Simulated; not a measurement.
Structures of ReHg₃: which is lowest?

Plane-wave DFT with scalar-relativistic PAW potentials, cutoff 420 eV, Γ-centred meshes chosen by cell and gap, Gaussian smearing with energies taken to zero width. Every cell was relaxed (cell and atoms) in a run of its own, within the symmetry of its start. Functional: PBE.

Relaxed structures (starts from databases or built by putting these elements on another compound's sites):
A. P6/mmm, 4 atoms in the computed cell, a = 4.870 Å, c = 5.364 Å; sites (symmetry × multiplicity) Re 6/mmm × 1, Hg -6m2 × 2 + 6/mmm × 1; start: built
B. Pm-3m, 4 atoms in the computed cell, a = 4.256 Å; sites (symmetry × multiplicity) Re m-3m × 1, Hg 4/mm.m × 3; start: built
C. P6_3/mmc, 8 atoms in the computed cell, a = 6.020 Å, c = 4.991 Å; sites (symmetry × multiplicity) Re -6m2 × 2, Hg mm2 × 6; start: built

Rank them by energy. Could pressure change the order?

| structure | group | E − E(lowest) (meV/atom) | V (Å³/atom) | gap on mesh (eV) |
| --- | --- | --- | --- | --- |
| B | Pm-3m | 0.0 | 19.28 | 0.00 |
| A | P6/mmm | 35 | 27.55 | 0.00 |
| C | P6_3/mmc | 100 | 19.58 | 0.00 |

B is lowest, 35 meV/atom under A. The lowest is also the densest of these, so pressure wouldn't bring one of the others in at first order. Other structures may lie lower than all of these, and vibrations aren't counted.

Spin-orbit coupling is left out, which matters for the bands of heavy elements.

Cost: 3 timed runs behind this (PBE cell relaxation; inputs of 4 to 8 atoms) took 61 s to 2.1 min of wall time each, on one thread of Arm Neoverse V2. Launch command: `dft run input.yaml --threads 1 --pin off --max-ram 2560MiB --backend cpu --events-out ev --progress --plain --runs-dir out`. The hosts were shared, so the times are rough. The program was a development build.
